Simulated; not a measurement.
## Polarity and tunnelling in HfN/GaN/Sc

Wanted: the change of resistance of HfN/GaN/Sc with the barrier's polarity. The lower electrode is HfN rock salt(111), the upper one Sc hcp(0001); the barrier is GaN zinc blende(111) (whole bilayers). In the first transport cell, after relaxation, the nearest pair of electrode and barrier is Hf–N at 2.11 Å, along the normal, at the lower face and Sc–Ga at 3.10 Å, at a slant, at the upper one. All share a net of side 3.203 Å, which strains the lower electrode by +0.0 %, the upper one by -3.5 % and the barrier by -0.4 %, against typed lattice constants near PBE's. The first steps treat the bulk electrodes alone.

Program: an electronic-structure code. Level of theory: PBE DFT, plane waves, PAW files, in the first sound run; inputs show where later runs differ. Results are calculated unless marked as measured.

**1. Starting point**

It takes space group Fm-3m (No. 225, cubic). The conventional cell has a = 4.530 Å, b = 4.530 Å, c = 4.530 Å, α = 90.00°, β = 90.00°, γ = 90.00°. Hf has 6 N at 2.26 Å nearest. N has 6 Hf at 2.26 Å nearest. Farther neighbours and most contacts between anions are not listed.

**2. The strained electrode, 6 atoms, electrode HfN rock salt(111)**

The electrode is held to the junction's net and relaxed along the normal; its spacing is used for the ideal lead layers.

File input.yaml:

```yaml
crystal:
  lattice:
    - [3.203, 0.0, 0.0]
    - [-1.6015, 2.7738793683, 0.0]
    - [0.0, 0.0, 7.8465223168]
  atoms:
    - { symbol: Hf, position: [0.0, 0.0, 0.0] }
    - { symbol: "N", position: [0.3333333333, 0.6666666667, 0.1666666667] }
    - { symbol: Hf, position: [0.6666666667, 0.3333333333, 0.3333333333] }
    - { symbol: "N", position: [0.0, 0.0, 0.5] }
    - { symbol: Hf, position: [0.3333333333, 0.6666666667, 0.6666666667] }
    - { symbol: "N", position: [0.6666666667, 0.3333333333, 0.8333333333] }
kpoints:
  mp_grid: { grid: [12, 12, 4] }
scf:
  occupations: { method: fermi_dirac, width: 0.1 }
  max_iter: 150
hamiltonian:
  xc: pbe
relax:
  f_tol: 0.01
  max_steps: 40
  cell: { fix: [a, b, angles] }
```

Started as:

```bash
$ dft run input.yaml --threads 4 --pin off --max-ram 10240MiB --backend cpu --events-out ev --progress --plain --runs-dir out
```

Numbers of over 12 decimals in the logs are rounded to 6 here.

The log of the run:

```text
Engine: dft, aarch64-unknown-linux-gnu
Pseudopotentials: kind: paw
Pseudopotential: Hf, paw, valence charge 26, recommended cutoff 420 eV (normal), Hf.paw
Pseudopotential: N, paw, valence charge 5, recommended cutoff 420 eV (normal), N.paw
Functional definition: PBE
  parameter kappa = 0.804
  parameter beta = 0.066725
  exchange = pbe_x(kappa = kappa, mu = beta*pi^2/3)
  correlation = pbe_c(beta = beta)
Crystal: 6 atoms, lattice volume = 69.714 Å³
Basis set: ecut = 420 eV, 1359 PW (Γ), exchange–correlation on 48×48×108 points (8 copies of the dense FFT grid, shifted against one another)
Bands: 56, of which v1, the nominal top of the filled ones, is band 47 counted from 1 (46 counted from 0)
Symmetry: 36 space group operations
Space group: R-3m (ITA 166), of the structure as read, at distance tolerance 4.1e-5 Å
k-points: 69 of 576
Non-local potential: Hf, projectors of the file, l = 0: 3, l = 1: 2, l = 2: 2, l = 3: 3
Non-local potential: N, projectors of the file, l = 0: 2, l = 1: 2, l = 2: 1
PAW form: soft (Blöchl's): semilocal exchange-correlation on the pseudo side does not see the compensation charge
PAW one-centre angular grid: Hf, 590 points (default); XC on 64 Gauss nodes
PAW one-centre angular grid: N, 110 points (default); XC on 64 Gauss nodes
Initial density: superposition of atomic densities (neutral atoms: chi_scale 0, normalization atom), corrected by the library's trained network
Initial wavefunctions: pseudopotential atomic-orbital guess
Functional: x = pbe(κ = 0.804, μ = 0.219515), c = pbe(β = 0.066725)
SCF iter   1: F=—  HF=-48326.097346 eV  |F-HF|=—  |Δ(HF+E_count)|=         —  Δρ=5.60e-3  dr2=2.67e-2  ethr=1.77e-3  ⟨swp⟩=5.0  Hψ=11529  notcnv=0  defer=2
preconditioner: auto → Kerker (q_TF=auto, 2.863 Å⁻¹)  [metal: Δε(μ)=0.061 eV  Ē_g=18.093 eV  σ=0.100 eV  W_gap=0.15  n_scr=36 (ndim 8)  ℏωp=41.5 eV  f_vac=0.000  D(μ)=1.77/eV (n_scr^D=4)]
SCF iter   2: F=—  HF=-48326.090881 eV  |F-HF|=—  |Δ(HF+E_count)|=   6.47e-3  Δρ=1.36e-3  dr2=1.26e-3  ethr=2.87e-5  ⟨swp⟩=2.0  Hψ=6730  notcnv=0  defer=4
SCF iter   3: F=—  HF=-48326.090477 eV  |F-HF|=—  |Δ(HF+E_count)|=   4.04e-4  Δρ=7.57e-4  dr2=2.67e-4  ethr=1.35e-6  ⟨swp⟩=2.0  Hψ=6007  notcnv=0  defer=4
SCF iter   4: F=—  HF=-48326.090437 eV  |F-HF|=—  |Δ(HF+E_count)|=   4.02e-5  Δρ=3.44e-4  dr2=3.47e-5  ethr=2.87e-7  ⟨swp⟩=2.0  Hψ=6993  notcnv=0  defer=4
SCF iter   5: F=—  HF=-48326.090449 eV  |F-HF|=—  |Δ(HF+E_count)|=   1.24e-5  Δρ=7.11e-5  dr2=1.51e-6  ethr=3.74e-8  ⟨swp⟩=2.7  Hψ=6398  notcnv=0  defer=4
SCF iter   6: F=—  HF=-48326.090448 eV  |F-HF|=—  |Δ(HF+E_count)|=   5.12e-7  Δρ=1.27e-5  dr2=7.34e-8  ethr=1.08e-10  ⟨swp⟩=4.8  Hψ=19945  notcnv=0
SCF iter   7: F=-48326.090448 eV  HF=-48326.090448 eV  |F-HF|=3.89e-9  |Δ(HF+E_count)|=   4.18e-9  Δρ=3.21e-6  dr2=5.45e-9  ethr=7.89e-11  ⟨swp⟩=4.7  Hψ=14345  notcnv=0
SCF 1 converged in 7 iterations: F = -48326.090448 eV  dr2 = 5.45e-9
  greatest PAW one-centre occupation: 0.998 electrons in one spin orbital (limit 2), on the Hf atom at site 4 (counted from 0), in its partial waves of l = 0
relax step   1: F+E_penalty+E_count = -48326.09044843 eV  Δ(F+E_penalty+E_count) = +0.000e0 eV  max|allowed force component| = 7.028e-27 eV/Å  Δτ_max = 0.0000 Å  P = +3.244 GPa  Ω = 69.714 Å³  fix = [a, b, alpha, beta, gamma]  reactions: a +3.266, b +3.266 GPa  (7 SCF iters, dr2 threshold 1.00e-7 eV, accepted)
Crystal: 6 atoms, lattice volume = 70.656 Å³
Basis set: ecut = 420 eV, 1371 PW (Γ), exchange–correlation on 48×48×108 points (8 copies of the dense FFT grid, shifted against one another)
Initial density: handed on by an earlier stage of this run
Initial wavefunctions: those handed on with the density
iter 1 solved again at ethr=3.26e-6 eV; its pass at ethr=3.10e-3 eV (dr2=3.03e-3 eV) is discarded
SCF iter   1: F=—  HF=-48326.090008 eV  |F-HF|=—  |Δ(HF+E_count)|=         —  Δρ=2.14e-3  dr2=3.02e-3  ethr=3.26e-6  ⟨swp⟩=1.8  Hψ=17862  notcnv=0
preconditioner: auto → Kerker (q_TF=auto, 2.856 Å⁻¹)  [metal: Δε(μ)=0.032 eV  Ē_g=18.073 eV  σ=0.100 eV  W_gap=0.08  n_scr=36 (ndim 8)  ℏωp=41.2 eV  f_vac=0.000  D(μ)=1.79/eV (n_scr^D=4)]
SCF iter   2: F=—  HF=-48326.089359 eV  |F-HF|=—  |Δ(HF+E_count)|=   6.49e-4  Δρ=7.97e-4  dr2=3.95e-4  ethr=3.25e-6  ⟨swp⟩=2.0  Hψ=6162  notcnv=0
SCF iter   3: F=—  HF=-48326.089292 eV  |F-HF|=—  |Δ(HF+E_count)|=   6.68e-5  Δρ=3.88e-4  dr2=1.10e-4  ethr=4.25e-7  ⟨swp⟩=2.4  Hψ=6411  notcnv=0
SCF iter   4: F=—  HF=-48326.089282 eV  |F-HF|=—  |Δ(HF+E_count)|=   1.04e-5  Δρ=1.79e-4  dr2=2.13e-5  ethr=1.18e-7  ⟨swp⟩=2.0  Hψ=7070  notcnv=0
SCF iter   5: F=—  HF=-48326.089257 eV  |F-HF|=—  |Δ(HF+E_count)|=   2.49e-5  Δρ=6.34e-5  dr2=1.56e-6  ethr=2.29e-8  ⟨swp⟩=2.0  Hψ=7086  notcnv=0
SCF iter   6: F=-48326.089257 eV  HF=-48326.089258 eV  |F-HF|=2.47e-7  |Δ(HF+E_count)|=   1.05e-6  Δρ=1.74e-5  dr2=1.81e-7  ethr=6.45e-10  ⟨swp⟩=4.9  Hψ=14951  notcnv=0
SCF 2 converged in 6 iterations: F = -48326.089257 eV  dr2 = 1.81e-7
relax step   2: F+E_penalty+E_count = -48326.08925747 eV  Δ(F+E_penalty+E_count) = +1.191e-3 eV  max|allowed force component| = 5.210e-27 eV/Å  Δτ_max = 0.0000 Å  P = -0.407 GPa  Ω = 70.656 Å³  energy of the carried Pulay correction = -2.863e-3 eV  fix = [a, b, alpha, beta, gamma]  reactions: a +0.673, b +0.673 GPa  (6 SCF iters, dr2 threshold 6.00e-7 eV, accepted)
Crystal: 6 atoms, lattice volume = 70.237 Å³
iter 1 solved again at ethr=6.30e-7 eV; its pass at ethr=3.10e-3 eV (dr2=5.86e-4 eV) is discarded
SCF iter   1: F=—  HF=-48326.094069 eV  |F-HF|=—  |Δ(HF+E_count)|=         —  Δρ=9.38e-4  dr2=5.61e-4  ethr=6.30e-7  ⟨swp⟩=2.3  Hψ=16923  notcnv=0
preconditioner: auto → Kerker (q_TF=auto, 2.859 Å⁻¹)  [metal: Δε(μ)=0.037 eV  Ē_g=18.084 eV  σ=0.100 eV  W_gap=0.09  n_scr=36 (ndim 8)  ℏωp=41.3 eV  f_vac=0.000  D(μ)=1.79/eV (n_scr^D=4)]
SCF iter   2: F=—  HF=-48326.093981 eV  |F-HF|=—  |Δ(HF+E_count)|=   8.79e-5  Δρ=3.51e-4  dr2=7.35e-5  ethr=6.03e-7  ⟨swp⟩=2.0  Hψ=6164  notcnv=0
SCF iter   3: F=—  HF=-48326.093969 eV  |F-HF|=—  |Δ(HF+E_count)|=   1.17e-5  Δρ=1.70e-4  dr2=2.03e-5  ethr=7.90e-8  ⟨swp⟩=2.4  Hψ=6499  notcnv=0
SCF iter   4: F=—  HF=-48326.093967 eV  |F-HF|=—  |Δ(HF+E_count)|=   1.93e-6  Δρ=7.74e-5  dr2=3.92e-6  ethr=2.18e-8  ⟨swp⟩=2.0  Hψ=7059  notcnv=0
SCF iter   5: F=-48326.093963 eV  HF=-48326.093962 eV  |F-HF|=7.73e-8  |Δ(HF+E_count)|=   4.60e-6  Δρ=2.73e-5  dr2=2.94e-7  ethr=6.45e-10  ⟨swp⟩=3.8  Hψ=18112  notcnv=0
SCF 3 converged in 5 iterations: F = -48326.093963 eV  dr2 = 2.94e-7
relax step   3: F+E_penalty+E_count = -48326.09396251 eV  Δ(F+E_penalty+E_count) = -4.705e-3 eV  max|allowed force component| = 2.787e-26 eV/Å  Δτ_max = 0.0000 Å  P = +1.185 GPa  Ω = 70.237 Å³  energy of the carried Pulay correction = -1.594e-3 eV  fix = [a, b, alpha, beta, gamma]  reactions: a +1.801, b +1.801 GPa  (5 SCF iters, dr2 threshold 6.00e-7 eV, accepted)
Initial wavefunctions: pseudopotential atomic-orbital guess (no wavefunctions were taken with the density)
iter 1 solved again at ethr=1.52e-8 eV; its pass at ethr=3.10e-3 eV (dr2=1.41e-5 eV) is discarded
SCF iter   1: F=—  HF=-48326.095630 eV  |F-HF|=—  |Δ(HF+E_count)|=         —  Δρ=5.87e-5  dr2=6.05e-7  ethr=1.52e-8  ⟨swp⟩=4.1  Hψ=24821  notcnv=0
preconditioner: auto → Kerker (q_TF=auto, 2.859 Å⁻¹)  [metal: Δε(μ)=0.033 eV  Ē_g=18.087 eV  σ=0.100 eV  W_gap=0.08  n_scr=36 (ndim 8)  ℏωp=41.3 eV  f_vac=0.000  D(μ)=1.78/eV (n_scr^D=4)]
SCF iter   2: F=—  HF=-48326.095663 eV  |F-HF|=—  |Δ(HF+E_count)|=   3.34e-5  Δρ=3.25e-5  dr2=2.45e-7  ethr=6.51e-10  ⟨swp⟩=2.2  Hψ=6812  notcnv=0
SCF iter   3: F=—  HF=-48326.095664 eV  |F-HF|=—  |Δ(HF+E_count)|=   2.19e-7  Δρ=1.61e-5  dr2=7.17e-8  ethr=2.63e-10  ⟨swp⟩=2.0  Hψ=7078  notcnv=0
SCF iter   4: F=—  HF=-48326.095664 eV  |F-HF|=—  |Δ(HF+E_count)|=   7.95e-8  Δρ=3.35e-6  dr2=8.35e-9  ethr=7.71e-11  ⟨swp⟩=2.1  Hψ=7115  notcnv=0
SCF iter   5: F=—  HF=-48326.095664 eV  |F-HF|=—  |Δ(HF+E_count)|=   4.01e-9  Δρ=1.82e-6  dr2=1.77e-9  ethr=8.98e-12  ⟨swp⟩=2.1  Hψ=6779  notcnv=0
SCF iter   6: F=—  HF=-48326.095664 eV  |F-HF|=—  |Δ(HF+E_count)|=  2.47e-10  Δρ=5.18e-7  dr2=2.12e-10  ethr=1.90e-12  ⟨swp⟩=2.1  Hψ=7076  notcnv=0
SCF iter   7: F=-48326.095664 eV  HF=-48326.095664 eV  |F-HF|=0.00e0  |Δ(HF+E_count)|=  8.73e-11  Δρ=1.05e-7  dr2=6.61e-12  ethr=1.00e-12  ⟨swp⟩=5.5  Hψ=17017  notcnv=0
SCF 4 converged in 7 iterations: F = -48326.095664 eV  dr2 = 6.61e-12
relax step   4: F+E_penalty+E_count = -48326.09566360 eV  Δ(F+E_penalty+E_count) = -1.701e-3 eV  max|allowed force component| = 9.379e-29 eV/Å  Δτ_max = 0.0000 Å  P = +1.214 GPa  Ω = 70.237 Å³  fix = [a, b, alpha, beta, gamma]  reactions: a +1.816, b +1.816 GPa  stress off target by 1.09e-2 GPa on what of the cell is left free  SCF on the basis re-selected at this cell (its energy is not comparable with the rows above)  (7 SCF iters)
basis re-selected at this cell: Δ(F+E_penalty+E_count) = -1.701e-3 eV, ΔP = +0.030 GPa vs the last step (what re-selecting the basis moved, of the pressure what is left beyond the Pulay correction that the steps carried, after the strain that the cell walked since its last selection, with what the two solves' SCF thresholds leave and, on support functions, any second-order correction that the steps lacked; it is no m [...]
SCF converged after 7 iterations
Free energy (F): -48326.095664 eV
Harris-Foulkes:  -48326.095664 eV  (|F-HF|=0.00e0)
Internal energy: -48326.037103 eV  (E = F + TS)
E sigma→0 (E₀):  -48326.066383 eV
Entropy (-TS):   -0.058561 eV (-9.760 meV/atom)
Fermi energy:    23.513594 eV
--- Per-component energies (eV) ---
  E_band       = 510.350277
  E_kinetic    = 1668.337059
  E_local      = -14289.292155  (includes V_loc(G=0)·N_el)
  E_nonlocal   = -3595.723366
  E_hartree    = 6773.080434
  E_xc         = -1084.403511
  E_vxc        = -1033.847484  (∫ρ·V_xc dr)
  E_paw        = -21163.563914  (= ΣΔE_a)
  E_vpaw       = 4214.715252  (= ΣTr[D̂ρ^β])
  E_aug_tail   = 0.000290  (compensation charges beyond the density's cutoff)
  E_ewald      = -16634.471940
  E_smearing   = -0.058561  (= −TS)
  E_closure    = -0.000000  (closes the sum)
  Σ components = -48326.095664   (vs F -48326.095664, Δ=0.00e0)
--- Forces (eV/Å), atoms counted from 1 ---
  atom   1  Hf     0.00000000     0.00000000     0.00000000
  atom   2  N      0.00000000     0.00000000     0.00000000
  atom   3  Hf     0.00000000     0.00000000     0.00000000
  atom   4  N      0.00000000     0.00000000     0.00000000
  atom   5  Hf     0.00000000     0.00000000     0.00000000
  atom   6  N     -0.00000000    -0.00000000    -0.00000000
  max |Σ_I F_I| component: 3.05e-29 eV/Å
--- Stress (GPa, compression-positive) ---
        1.815693       0.000000      -0.000000
        0.000000       1.815693       0.000000
        0.000000       0.000000       0.010892
  P = ⅓ Tr σ = 1.2141 GPa (12.141 kbar)
--- Relaxed structure (3 steps of the walk, 3 accepted, 1 SCFs on fresh bases) ---
  F+E_penalty+E_count = -48326.09566360 eV   max|allowed force component| = 9.379e-29 eV/Å   (the final SCF, on the basis selected at the relaxed cell)
  cell:  # Å, volume = 70.2369 Å³
    - [3.203000, 0, 0]
    - [-1.601500, 2.773879, 0]
    - [0, 0, 7.905348]
  atoms:
    - { symbol: Hf, position: [0, 0, 0] }
    - { symbol: N, position: [0.333333, 0.666667, 0.166667] }
    - { symbol: Hf, position: [0.666667, 0.333333, 0.333333] }
    - { symbol: N, position: [0, 0, 0.5] }
    - { symbol: Hf, position: [0.333333, 0.666667, 0.666667] }
    - { symbol: N, position: [0.666667, 0.333333, 0.833333] }
```

Elapsed: 14 s, on 4 threads of Arm Neoverse V2, shared host; peak memory 0.54 GiB; 52 s of CPU time.

This run has no spin polarisation although its electron count is odd.

Step by step:

| step | energy less that of the first step (eV) | largest force component (eV/Å) | pressure (GPa) | volume (Å³) |
| --- | --- | --- | --- | --- |
| 1 | 0.0000 | 0.0000 | 3.24 | 69.71 |
| 2 | 0.0012 | 0.0000 | -0.41 | 70.66 |
| 3 | -0.0035 | 0.0000 | 1.18 | 70.24 |
| 4* | -0.0052 | 0.0000 | 1.21 | 70.24 |

Relaxation steps marked * repeat the geometry before them on a plane-wave basis chosen anew for their cell, so energy and pressure can jump there.

Forces are held to the 36 operations that the run works with; a distortion that breaks them can't arise in this run.

| cell as run | before | after | change |
| --- | --- | --- | --- |
| a (Å) | 3.203 | 3.203 | -0.0 % |
| b (Å) | 3.203 | 3.203 | -0.0 % |
| c (Å) | 7.847 | 7.905 | +0.7 % |
| volume (Å³/atom) | 11.62 | 11.71 | +0.7 % |

Final coordinates:

```xyz
6
Lattice="3.2030 0.0000 0.0000 -1.6015 2.7739 0.0000 0.0000 0.0000 7.9053" Properties=species:S:1:pos:R:3 pbc="T T T"
Hf    0.0000    0.0000    0.0000
N     0.0000    1.8493    1.3176
Hf    1.6015    0.9246    2.6351
N     0.0000    0.0000    3.9527
Hf    0.0000    1.8493    5.2702
N     1.6015    0.9246    6.5878
```

This step gave:

| Property | Result |
| --- | --- |
| free energy | -48326.0957 eV |
| Fermi energy | 23.51 eV |
| pressure | 1.214 GPa |

**3. The strained electrode, 2 atoms, electrode Sc hcp(0001)**

System of this step: Sc. Symmetry: P6_3/mmc, No. 194, hexagonal system. Conventional cell: a = 3.203 Å, b = 3.203 Å, c = 5.287 Å, α = 90.00°, β = 90.00°, γ = 120.00°. Sc has 12 Sc at 3.20 to 3.23 Å nearest.

The electrode is held to the junction's net and relaxed along the normal; its spacing is used for the ideal lead layers.

input.yaml, the sections that differ from step 2:

```yaml
crystal:
  lattice:
    - [3.203, 0.0, 0.0]
    - [-1.6015, 2.7738793683, 0.0]
    - [0.0, 0.0, 5.2872903614]
  atoms:
    - { symbol: Sc, position: [0.0, 0.0, 0.0] }
    - { symbol: Sc, position: [0.3333333333, 0.6666666667, 0.5] }
kpoints:
  mp_grid: { grid: [12, 12, 6] }
# scf, hamiltonian, relax: as in step 2
```

The log of the run:

```text
[...]
Crystal: 2 atoms, lattice volume = 46.976 Å³
Basis set: ecut = 420 eV, 941 PW (Γ), exchange–correlation on 48×48×72 points (8 copies of the dense FFT grid, shifted against one another)
Bands: 15, of which v1, the nominal top of the filled ones, is band 11 counted from 1 (10 counted from 0)
Symmetry: 24 space group operations
[...]
k-points: 76 of 864
[...]
SCF iter   1: F=—  HF=-4271.637569 eV  |F-HF|=—  |Δ(HF+E_count)|=         —  Δρ=2.15e-3  dr2=2.31e-3  ethr=1.77e-3  ⟨swp⟩=3.2  Hψ=4672  notcnv=0
[...]
SCF iter   6: F=-4271.636773 eV  HF=-4271.636773 eV  |F-HF|=1.89e-10  |Δ(HF+E_count)|=   1.05e-8  Δρ=9.07e-7  dr2=1.65e-10  ethr=3.93e-11  ⟨swp⟩=2.0  Hψ=3459  notcnv=0
SCF 1 converged in 6 iterations: F = -4271.636773 eV  dr2 = 1.65e-10
[...]
relax step   1: F+E_penalty+E_count = -4271.63677287 eV  Δ(F+E_penalty+E_count) = +0.000e0 eV  max|allowed force component| = 1.249e-16 eV/Å  Δτ_max = 0.0000 Å  P = +3.167 GPa  Ω = 46.976 Å³  fix = [a, b, alpha, beta, gamma]  reactions: a +4.618, b +4.618 GPa  (6 SCF iters, dr2 threshold 1.00e-7 eV, accepted)
Crystal: 2 atoms, lattice volume = 47.094 Å³
[...]
SCF iter   1: F=—  HF=-4271.636877 eV  |F-HF|=—  |Δ(HF+E_count)|=         —  Δρ=7.80e-5  dr2=1.90e-6  ethr=2.90e-9  ⟨swp⟩=3.1  Hψ=8216  notcnv=0
eigensolver tolerance schedule calibrated: the retry pair's looser diagonalisation under-reported the residual by θ = 0.66 (0.11/decade); ethr = c·dr2/N_el runs at the constant in force after the calibration composes with the one it found (an armed cap, an earlier calibration), c = 8.2e-2
[...]
SCF iter   2: F=—  HF=-4271.636855 eV  |F-HF|=—  |Δ(HF+E_count)|=   2.18e-5  Δρ=4.68e-5  dr2=7.04e-7  ethr=2.90e-9  ⟨swp⟩=1.9  Hψ=1348  notcnv=0
[...]
SCF iter   6: F=-4271.636855 eV  HF=-4271.636855 eV  |F-HF|=0.00e0  |Δ(HF+E_count)|=  9.09e-13  Δρ=4.42e-8  dr2=7.03e-13  ethr=1.00e-12  ⟨swp⟩=1.0  Hψ=2585  notcnv=0
SCF 2 converged in 6 iterations: F = -4271.636855 eV  dr2 = 7.03e-13
relax step   2: F+E_penalty+E_count = -4271.63685526 eV  Δ(F+E_penalty+E_count) = -8.239e-5 eV  max|allowed force component| = 7.401e-17 eV/Å  Δτ_max = 0.0000 Å  P = +3.019 GPa  Ω = 47.094 Å³  energy of the carried Pulay correction = -1.853e-5 eV  fix = [a, b, alpha, beta, gamma]  reactions: a +4.522, b +4.522 GPa  (6 SCF iters, dr2 threshold 1.74e-7 eV, accepted)
[...]
SCF iter   7: F=-4271.636874 eV  HF=-4271.636874 eV  |F-HF|=9.09e-13  |Δ(HF+E_count)|=    0.00e0  Δρ=1.98e-10  dr2=1.35e-17  ethr=1.00e-12  ⟨swp⟩=1.9  Hψ=2906  notcnv=0
SCF 3 converged in 7 iterations: F = -4271.636874 eV  dr2 = 1.35e-17
relax step   3: F+E_penalty+E_count = -4271.63687391 eV  Δ(F+E_penalty+E_count) = -1.865e-5 eV  max|allowed force component| = 7.401e-17 eV/Å  Δτ_max = 0.0000 Å  P = +3.018 GPa  Ω = 47.094 Å³  fix = [a, b, alpha, beta, gamma]  reactions: a +4.522, b +4.522 GPa  stress off target by 1.18e-2 GPa on what of the cell is left free  SCF on the basis re-selected at this cell (its energy is not comparable with the rows above)  (7 SCF iters)
[...]
SCF converged after 7 iterations
Free energy (F): -4271.636874 eV
[...]
Internal energy: -4271.508265 eV  (E = F + TS)
E sigma→0 (E₀):  -4271.572570 eV
Entropy (-TS):   -0.128609 eV (-64.304 meV/atom)
Fermi energy:    9.803811 eV
[...]
--- Stress (GPa, compression-positive) ---
        4.521774      -0.000000       0.000000
       -0.000000       4.521774      -0.000000
        0.000000      -0.000000       0.011764
  P = ⅓ Tr σ = 3.0184 GPa (30.184 kbar)
--- Relaxed structure (2 steps of the walk, 2 accepted, 1 SCFs on fresh bases) ---
[...]
cell:  # Å, volume = 47.0937 Å³
    - [3.203000, 0, 0.0]
    - [-1.601500, 2.773879, 0.0]
    - [0.0, 0.0, 5.300522]
  atoms:
    - { symbol: Sc, position: [9.251858539620026e-18, -5.0885221963063393e-17, 0.0] }
    - { symbol: Sc, position: [0.333333, 0.666667, 0.500000] }
```

Wall time 2.1 s (4 threads); peak memory 0.36 GiB; 7.3 s of CPU time.

Relaxation path:

| step | energy less that of the first step (eV) | largest force component (eV/Å) | pressure (GPa) | volume (Å³) |
| --- | --- | --- | --- | --- |
| 1 | 0.0000 | 0.0000 | 3.17 | 46.98 |
| 2 | -0.0001 | 0.0000 | 3.02 | 47.09 |
| 3* | -0.0001 | 0.0000 | 3.02 | 47.09 |

Relaxation steps marked * repeat the geometry before them on a plane-wave basis chosen anew for their cell, so energy and pressure can jump there.

Forces are held to the 24 operations that the run works with; a distortion that breaks them can't arise in this run.

| conventional cell, symmetrised | before | after | change |
| --- | --- | --- | --- |
| a (Å) | 3.203 | 3.203 | -0.0 % |
| b (Å) | 3.203 | 3.203 | -0.0 % |
| c (Å) | 5.287 | 5.301 | +0.3 % |
| volume (Å³/atom) | 23.49 | 23.55 | +0.3 % |

Final coordinates:

```cif
data_structure
_symmetry_space_group_name_H-M 'P 1'
_symmetry_Int_Tables_number 1
_cell_length_a 3.2030
_cell_length_b 3.2030
_cell_length_c 5.3005
_cell_angle_alpha 90.000
_cell_angle_beta 90.000
_cell_angle_gamma 120.000
_cell_volume 47.09
loop_
_atom_site_label
_atom_site_type_symbol
_atom_site_fract_x
_atom_site_fract_y
_atom_site_fract_z
_atom_site_occupancy
Sc1 Sc 0.00000 0.00000 0.00000 1
Sc2 Sc 0.33333 0.66667 0.50000 1
```

This step gave:

```yaml
free_energy: -4271.6369 eV
fermi_energy: 9.804 eV
pressure: 3.018 GPa
```

(Part 1 of 6 ends here.)

[Logs are printed without paths, hosts, clocks, repeated set-up lines and the standing remarks that a program may print on its own settings, such as how far it seeks lower states.]

[Hosts, paths, dates, database ids (printed as entryN), source tags and the programs' standing remarks are cut or masked in the printed files.]
